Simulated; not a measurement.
**Two states of EuBPd₃**

```yaml
crystal:
  lattice:
    - [4.09976, 0.03950, -0.00911]
    - [0.03950, 3.98330, 0.05114]
    - [-0.00911, 0.05114, 4.07105]
  atoms:
    - { symbol: Eu, position: [0.98756, 0.00672, 0.00644] }
    - { symbol: Pd, position: [0.99929, 0.48556, 0.51732] }
    - { symbol: Pd, position: [0.50831, 0.99574, 0.50258] }
    - { symbol: Pd, position: [0.51131, 0.46560, 0.98778] }
    - { symbol: B, position: [0.48481, 0.49125, 0.50338] }
```

Single point with PBE. Cutoff 420 eV, PAW datasets, 5×5×5 (shifted by 0, 0, 0.5 steps) k mesh, fermi-dirac filling (width 0.0113 eV).

State A: no moments (no spin polarisation). State B: Eu1 up (collinear spin).

**Question.** Which state is lower, and how do they differ?

**Answer.** State B is lower by 1325.1 meV an atom at zero smearing; in free energy at this smearing B lies -1324.4 meV an atom from A.

| state | free energy (meV/atom) | largest moment in a small sphere (μB) | net moment (μB/cell) | gap on mesh (eV) | pressure (GPa) | largest force (eV/Å) |
| --- | --- | --- | --- | --- | --- | --- |
| A | 1324.4 | 0.00 | 0.00 | metal | 45.4 | 1.93 |
| B | 0.0 | 6.49 | 6.64 | metal | 48.1 | 2.09 |

Origin: a strained cell with displaced atoms, so it need not be a known compound. Caveats: the k mesh is coarse if the cell is a metal; atoms or cell far from equilibrium; f shells without a U or exact exchange are poorly placed; open f shell without moments.

Time and hardware: of two timed runs behind this (inputs of 5 atoms), the shorter needed 77 s of wall time and the longer 83 s, on one thread (processor not recorded). The program was a development build.
